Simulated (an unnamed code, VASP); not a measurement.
## HfB3: VASP beside the unnamed code

```xyz
4
Lattice="3.3915 0.0000 0.0000 0.0000 3.3915 0.0000 0.0000 0.0000 3.3915" Properties=species:S:1:pos:R:3 pbc="T T T"
Hf    0.0000    0.0000    0.0000
B     1.6958    1.6958    0.0000
B     1.6958    0.0000    1.6958
B     0.0000    1.6958    1.6958
```

The cell comes from a database or a generator and needn't be the stable form of this composition.

Alike in both runs: functional PBE; k mesh 12 × 12 × 12; occupations gaussian, width 0.1 eV; no spin polarisation.

The unnamed code relaxed the structure, and its values are those at the end. VASP's run is a single point on that final structure, the one shown.

|  | VASP | unnamed code |
| --- | --- | --- |
| version | VASP 6.6.1 | unnamed code |
| potentials or method | VASP PAW PBE potentials, release 64 (Hf_pv, B) | scalar-relativistic, plane waves, PAW |
| plane-wave cutoff (eV) | 520 | 420 |
| valence electrons in the cell | 19 | 35 |

```tsv
	VASP	unnamed code	unnamed code less VASP
gap on the k mesh at the Fermi level (eV)	none	none	-
pressure (GPa)	0.9	0.0	-0.94
```

A gap of «none» marks a metal or a gap that the smearing closes. The two sets of potentials don't hold the same shells in valence.

The runs have no spin-orbit coupling, so splittings on Hf are missing.
